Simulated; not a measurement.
# ThPdSi (BaPtSb-type structure)

Computed with an electronic-structure code (plane waves, PAW, 420 eV cutoff): LDA, scalar-relativistic, no spin polarisation, Γ-centred 8×8×8 mesh, 0.05 eV Gaussian smearing; PAW files: the program's generated set soft_2.

```yaml
crystal:
  lattice:
    - [4.30396, 0.00000, 0.00000]
    - [-2.15198, 3.72734, 0.00000]
    - [0.00000, 0.00000, 3.72949]
  atoms:
    - { symbol: Th, position: [0.00000, 0.00000, 0.00000] }
    - { symbol: Pd, position: [0.66667, 0.33333, 0.50000] }
    - { symbol: Si, position: [0.33333, 0.66667, 0.50000] }
```

The start was a prototype's sites filled with these elements, not a measured cell.

The cell is relaxed to zero pressure at this level.

The cell has space group P-6m2 (read at 0.01 Å). In it the stress is 0.07, 0.07, 0.11, 0.00, 0.00, 0.00 GPa and the largest force component 0.000 eV/Å. Each change below starts from this cell, without further relaxation. Stress is in GPa, positive in compression, in the order xx, yy, zz, yz, xz, xy; energies are counted from the cell above and are free energies with the smearing's entropy, which match forces and stress in a metal.

One atom was moved along a Cartesian axis, and these forces appeared. Which atom, and about how far?
```
atom  Fx (eV/Å)      Fy     Fz
 Th1      0.000   0.116  0.000
 Pd2      0.000  -0.379  0.000
 Si3      0.000   0.263  0.000
```

Atom 2 (Pd) is moved by 0.05 Å along y; the energy changes by 9.6 meV per cell.

What stress follows from an engineering strain of 3 % in yz, atoms carried along?

0.12, 0.05, 0.30, -1.38, 0.00, 0.00 GPa; the energy changes by 7.6 meV per cell.
The change of the stress over the strain gives a clamped-atom stiffness of about 46 GPa for this component.
In a harmonic crystal the energy would rise by V(½Cε² − σ₀ε), with σ₀ the stress of the unstrained cell, = 7.7 meV, which matches.

Scalar-relativistic only: spin–orbit splittings of the heavy atoms' levels are missing.

Run times: 3 timed runs behind this (LDA single point; inputs of 3 atoms) needed 8.8 to 20 s of wall time each, on 4 threads of Arm Neoverse N1. Launch command: `dft run input.yaml --threads 4 --pin off --max-ram 4096MiB --backend cpu --events-out ev --progress --plain --runs-dir out`. The hosts were shared, so the times are rough. The program was a development build.
